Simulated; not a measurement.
# HfCr2 single point

Input file of the program:

```yaml
crystal:
  lattice:
    - [2.59871, 4.501096, 0.0]
    - [-2.59871, 4.501096, 0.0]
    - [0.0, 0.0, 8.427726]
  atoms:
    - { symbol: Cr, position: [0.829, 0.829, 0.25] }
    - { symbol: Cr, position: [0.171, 0.658, 0.75] }
    - { symbol: Cr, position: [0.342, 0.829, 0.25] }
    - { symbol: Cr, position: [0.171, 0.171, 0.75] }
    - { symbol: Cr, position: [0.829, 0.342, 0.25] }
    - { symbol: Cr, position: [0.658, 0.171, 0.75] }
    - { symbol: Hf, position: [0.3333, 0.3334, 0.057] }
    - { symbol: Hf, position: [0.6666, 0.6667, 0.557] }
    - { symbol: Hf, position: [0.3333, 0.3334, 0.443] }
    - { symbol: Hf, position: [0.6667, 0.6667, 0.943] }
    - { symbol: Cr, position: [0.0, 0.0, 0.0] }
    - { symbol: Cr, position: [0.0, 0.0, 0.5] }
  symmetry: { tolerance: 0.0003 }
kpoints:
  mp_grid: { grid: [8, 8, 4], shift: [0, 0, 0] }
  band_path:
    path:
      - [0.0, 0.0, 0.0]
      - [0.4999999, -1.0e-07, 0.0]
      - [0.66666657, 0.33333324, 0.0]
      - [0.0, 0.0, 0.0]
      - [0.0, 0.0, 0.5]
      - [0.4999999, -1.0e-07, 0.5]
      - [0.66666657, 0.33333324, 0.5]
      - [0.0, 0.0, 0.5]
      - [0.4999999, -1.0e-07, 0.5]
      - [0.4999999, -1.0e-07, 0.0]
      - [0.66666657, 0.33333324, 0.5]
    npoints: 6
magnetization:
  spin_polarized: false
scf:
  occupations: { method: gaussian, width: 0.0181 }
  lower_state_search: "off"
  max_iter: 200
hamiltonian:
  pseudopotentials: { kind: paw }
  xc: pbe
basis:
  ecutwfc: 420
  fft_grid_basis: typed
output:
  forces: true
  stress: true
  eigenvalues: true
  bader: true
  populations: true
  elf: true
  write_potential: true
  volumetric_format: npy
  dos:
    e_range: [-12, 8]
    de: 0.05
    projected: { site_lists: { Cr: [Cr], Hf: [Hf] } }
checkpoint:
  read: saved_state
```

The run starts from an earlier solution of this cell. 

Excerpt of what it printed:

```
Warning: the atoms were moved onto the symmetric positions of the space group found under crystal.symmetry.tolerance 3.0e-4 (fractional; no operation is sought that the atoms, as they stand in a round, miss by more than twice it, and no atom is moved by as much as it), and the run uses the moved positions.
Pseudopotentials: kind: paw
Pseudopotential: Cr, paw, valence charge 14, recommended cutoff 420 eV (normal), Cr.paw
Pseudopotential: Hf, paw, valence charge 26, recommended cutoff 420 eV (normal), Hf.paw
Functional definition: PBE
  exchange = pbe_x(kappa = kappa, mu = beta*pi^2/3)
  correlation = pbe_c(beta = beta)
Crystal: 12 atoms, lattice volume = 197.159 Å³
Basis set: ecut = 420 eV, 3875 PW (Γ), exchange–correlation on 72×72×120 points (8 copies of the dense FFT grid, shifted against one another)
Bands: 130, of which v1, the nominal top of the filled ones, is band 108 counted from 1 (107 counted from 0)
Symmetry: 24 space group operations
Space group: P63/mmc (ITA 194), of the structure as read, at distance tolerance 1.7e-3 Å
k-points: 30 of 256
Initial density: read from a saved state, or passed on in memory by an earlier SCF of this step, an earlier step, the calling program or the single point that the run made first
Functional: x = pbe(κ = 0.804, μ = 0.2195), c = pbe(β = 0.0667)
Free energy (F): -89907.4064 eV
Harris-Foulkes:  -89907.4064 eV  (|F-HF|=4.27e-8)
Internal energy: -89907.4047 eV  (E = F + TS)
E sigma→0 (E₀):  -89907.4055 eV
Entropy (-TS):   -0.0017 eV (-0.140 meV/atom)
Fermi energy:    17.3919 eV
--- Per-component energies (eV) ---
  E_band       = -1378.5457
  E_kinetic    = 4404.2297
  E_local      = -30883.0116  (includes V_loc(G=0)·N_el)
  E_nonlocal   = -4353.4390
  E_hartree    = 14072.0048
  E_xc         = -2308.0300
  E_vxc        = -2476.8502  (∫ρ·V_xc dr)
  E_paw        = -37262.9780  (= ΣΔE_a)
  E_vpaw       = 3786.5366  (= ΣTr[D̂ρ^β])
  E_aug_tail   = 0.0030  (compensation charges beyond the density's cutoff)
  E_ewald      = -33576.1837
  E_smearing   = -0.0017  (= −TS)
--- Forces (eV/Å), atoms counted from 1 ---
  atom   1  Cr     0.0000     0.3263     0.0000
  atom   2  Cr    -0.2826     0.1632     0.0000
  atom   3  Cr    -0.2826    -0.1632     0.0000
  atom   4  Cr     0.0000    -0.3263     0.0000
  atom   5  Cr     0.2826    -0.1632     0.0000
  atom   6  Cr     0.2826     0.1632     0.0000
  atom   7  Hf     0.0000     0.0000     0.3950
  atom   8  Hf     0.0000     0.0000     0.3950
  atom   9  Hf     0.0000     0.0000    -0.3950
  atom  10  Hf     0.0000     0.0000    -0.3950
  atom  11  Cr     0.0000     0.0000     0.0000
  atom  12  Cr     0.0000     0.0000     0.0000
--- Stress (GPa, compression-positive) ---
      -14.7589       0.0000       0.0000
        0.0000     -14.7589       0.0000
        0.0000       0.0000     -16.0633
  P = ⅓ Tr σ = -15.1937 GPa (-151.937 kbar)
--- Bader charges: 12 sites ---
  site symbol  charge [e]  shift [e]
     0     Cr     -0.5418     0.0001
     1     Cr     -0.5418     0.0001
     2     Cr     -0.5418     0.0001
     3     Cr     -0.5418     0.0001
     4     Cr     -0.5418     0.0001
     5     Cr     -0.5418     0.0001
     6     Hf      1.1043     0.0000
     7     Hf      1.1043     0.0000
     8     Hf      1.1043     0.0000
     9     Hf      1.1043     0.0000
    10     Cr     -0.5833     0.0004
    11     Cr     -0.5832     0.0004
```

Origin: a known structure type with other elements, at an estimated volume, so it need not be a known compound. Caveats: no spin polarisation, so a magnetic state may lie lower; atoms or cell far from equilibrium.

Time and hardware: the run behind this (12 atoms in its input) took 2.9 min of wall time on one thread (processor not recorded). The program was a development build.
